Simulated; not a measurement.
# Polymorphs of Sb5Se

Level of theory: DFT PBE, scalar-relativistic, plane waves, PAW. Settings: cutoff 420 eV, Γ-centred meshes spaced at most about 0.3 Å⁻¹, and about 0.25 Å⁻¹ or finer for metals (2π included), Gaussian smearing. No spin polarisation.

Formation energies are uncorrected and refer to the elements' standard structures at the same level.

These are static total energies at zero pressure. Larger cells and other orderings weren't all tried, so the list isn't exhaustive. These runs have no spin–orbit coupling, which can matter for Sb. The reference form of Se is held partly by dispersion forces, which this level lacks.

Invented guesses were relaxed alike, and ends that match in structure were merged. ΔE counts from the first row. Coordination counts Sb atoms around Se (those within 1.25 times the shortest such distance or 1.15 times the sum of covalent radii; a plus sign parts nearer from farther groups; the shortest distance is added where it is long for a bond). The ends were matched against large subsets of the Crystallography Open Database and the Materials Project, so a missing match doesn't prove that a structure is unreported.

```tsv
#	reached from	type and space group	atoms	Å³/atom	coordination	ΔE (meV/atom)	gap on mesh (eV)	in databases
1	Mg5Ga type (P-6m2)	P-6m2 (No. 187)	6	29.2	Se 6 from 3.1 Å	0	0.00	no match
2	MgHg5 type (P-62m)	P-62m (No. 189)	6	28.9	Se 6	11	0.00	no match
3	Hf5Pb type (P4/mmm)	P4/mmm (No. 123)	6	26.2	Se 8+2 from 3.2 Å	86	0.00	no match
4	MgAu5 type (P-62m)	P-62m (No. 189)	6	26.6	Se 12 from 3.2 Å	140	0.00	no match
5	random cell	P6/mmm (No. 191)	6	31.5	Se 6 from 3.3 Å	214	0.00	no match
6	YRh5 type (P6/mmm)	P6/mmm (No. 191)	6	29.3	Se 6+12 from 3.5 Å	248	0.00	no match
7	Be5Pd type (F-43m)	F-43m (No. 216)	6	28.1	Se 16 from 3.6 Å	344	0.00	no match
```

The lowest: Space group P-6m2 (No. 187), hexagonal, a = 4.101 Å, c = 12.032 Å. Sb on a site of symmetry 3m is surrounded by 3 Sb at 3.05 Å and 3 Se at 3.10 Å; around Sb on a second site of symmetry 3m lie 6 Sb at 3.05–3.16 Å; around Sb on a site of symmetry -6m2 lie 6 Sb at 3.16 Å; Se has 6 Sb at 3.10 Å. Its energy over the elements is +0.13 eV/atom. A positive value: parting into the elements would lower its energy. An observed structure of this formula, if there is one, may be missing.

```
Sb Se
1.0
     4.10095    0.00000    0.00000
    -2.05047    3.55152    0.00000
     0.00000    0.00000   12.03159
Sb Se
5 1
Direct
  0.00000 0.00000 0.83366
  0.66667 0.33333 0.67343
  0.00000 0.00000 0.50000
  0.66667 0.33333 0.32657
  0.00000 0.00000 0.16634
  0.66667 0.33333 0.00000
```

The second: Space group P-62m (No. 189), hexagonal, a = 7.034 Å, c = 4.052 Å. Sb on a site of symmetry m2m has 2 Se at 3.05 Å and 4 Sb at 3.13 Å; Sb on a site of symmetry -6 is surrounded by 6 Sb at 3.13 Å; Se has 6 Sb at 3.05 Å. Counting Sb atoms around Se, the first has Se 6 from 3.1 Å and the second has Se 6. The first holds Sb–Sb nets (shortest 3.05 Å); in the second the shortest Sb–Sb distance is 3.13 Å, near bonding range too. Cells relaxed within their symmetry can be saddle points.

```yaml
crystal:
  lattice:
    - [7.03444, 0.00000, 0.00000]
    - [-3.51722, 6.09200, 0.00000]
    - [0.00000, 0.00000, 4.05198]
  atoms:
    - { symbol: Sb, position: [0.00000, 0.67642, 0.50000] }
    - { symbol: Sb, position: [0.67642, 0.00000, 0.50000] }
    - { symbol: Sb, position: [0.32358, 0.32358, 0.50000] }
    - { symbol: Sb, position: [0.66667, 0.33333, 0.00000] }
    - { symbol: Sb, position: [0.33333, 0.66667, 0.00000] }
    - { symbol: Se, position: [0.00000, 0.00000, 0.00000] }
```

Some candidate types were left out of the draw beforehand, so a known form may be missing.

The two lowest structures both place Se in a trigonal prism of six Sb, while the cells with 8+2, 12 or 16 neighbours lie higher. Low coordination alone isn't enough, however: the random cell also has six Sb around Se, yet lies at 214 meV/atom. Density doesn't decide the order either, since the most compact cell is only third. The likely reason is that Sb and Se bond mainly through directional p orbitals, which close-packed intermetallic frameworks use poorly.

Even the best candidate fits this bonding imperfectly. Elemental Sb prefers a distorted octahedral environment with three short and three long contacts, whereas here the prisms are regular or nearly so and the Sb–Se contacts are long for normal covalent bonds. A layered, Peierls-distorted arrangement would therefore probably lie lower. The positive formation energy thus counts against these particular structures, not against every arrangement of this composition. Sb and Sb2Se3 together are the more demanding reference for stability, because the known selenide is itself stable against the elements.
